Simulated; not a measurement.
## LaTl3: the change of energy above given cell and pressure with volume ratio

Plane-wave density functional theory, PAW datasets, Gaussian smearing 0.05 eV: equation of state, the given zero-pressure cell scaled in volume with shape and atoms relaxed. The results are calculated, by an electronic-structure code.

The cell before it is scaled or strained (space group Pm-3m, No. 221):
```
cell vectors (Å)
   4.8636     0.0000     0.0000
   0.0000     4.8636     0.0000
   0.0000     0.0000     4.8636
atoms (fractions of the cell vectors)
La  0.00000  0.00000  0.00000
Tl  0.00000  0.50000  0.50000
Tl  0.50000  0.50000  0.00000
Tl  0.50000  0.00000  0.50000
```

Settings of every row: functional r2SCAN; exact exchange fraction 0; fraction rule fixed; exchange screening 0 Å⁻¹; dispersion none; spin treatment none; moment partition spheres; spin axis none; wave cutoff 500 eV; k mesh 6x6x6.

Atom hubbard u: 0 on all atoms.

Limits: no spin-orbit coupling, which matters for these elements.

| row | volume ratio | V (Å³/atom) | energy above given cell (meV per atom) | pressure (GPa) |
| --- | --- | --- | --- | --- |
| 1 | 0.96 | 27.612 | 7.98 | 2.31 |
| 2 | 0.98 | 28.187 | 1.93 | 1.09 |
| 3 | 1 | 28.762 | 0 | 0.01 |
| 4 | 1.02 | 29.337 | ? | ? |
| 5 | 1.04 | 29.913 | 6.69 | -1.8 |

Question: what energy above given cell and pressure should row 4 give?

Worked fit of energy above given cell. Take u = (V_r/V)^(2/3) − 1 with V_r = 28.474 Å³ an atom, which is twice the finite (Eulerian) strain; such expansions in the strain, on which the Birch-Murnaghan equation of state is built, carry the rest volume and the bulk modulus. The shown rows have u = 0.02071, 0.00678, -0.00669, -0.03233. Least squares give energy above given cell = 0.488 + 145.33 × u + 10431.9 × u² meV per atom; a straight line predicts inner rows, each left out in turn, worse (root mean square 4.6 against 0.046 meV per atom). The rows lie off it by 0.01, -0.02, 0.02, 0.00. Its lowest point lies at u = -0.0070, or V = 28.77 Å³ an atom, and the curvature there gives the bulk modulus with shape and atoms relaxed, B = (4/9)(1 + u)² E″(u)/V = 50.9 GPa. The withheld row has u = -0.01971, so the fit gives 0.488 + 145.33 × (-0.01971) + 10431.9 × (-0.01971)² = 1.68 meV per atom.

The calculation gave 1.73 meV per atom. The fit lies 0.05 meV per atom (2.9 % of the value, 0.63 % of the column's range) below it; its largest miss of a shown row is 0.02 meV per atom.

Worked fit of pressure. Take u = (V_r/V)^(2/3) − 1 with V_r = 28.474 Å³ an atom, which is twice the finite (Eulerian) strain; such expansions in the strain, on which the Birch-Murnaghan equation of state is built, carry the rest volume and the bulk modulus. The shown rows have u = 0.02071, 0.00678, -0.00669, -0.03233. Least squares give pressure = 0.535 + 80.42 × u + 253.6 × u² GPa; a straight line predicts inner rows, each left out in turn, worse (root mean square 0.11 against 0.004 GPa). All shown rows lie on it to the printed digit. The pressure vanishes at u = -0.0068, or V = 28.77 Å³ an atom, and there the bulk modulus with shape and atoms relaxed is B = −V dP/dV = (2/3)(1 + u) dP/du = 51 GPa. The withheld row has u = -0.01971, so the fit gives 0.535 + 80.42 × (-0.01971) + 253.6 × (-0.01971)² = -0.95 GPa.

The calculation gave -0.95 GPa. The fit meets it to the printed digit.

Time and hardware: 5 of the runs behind this (r2SCAN single point; inputs of 4 atoms) needed 1.4 to 1.6 s of wall time each (median 1.5 s), on 4 threads of Intel Xeon 6975P-C (Granite Rapids). Launch command: `dft run input.yaml --threads 4 --pin off --max-ram 6144MiB --backend cpu --events-out ev --progress --plain --runs-dir out`. The hosts were shared, so the times are rough. The program was a development build.
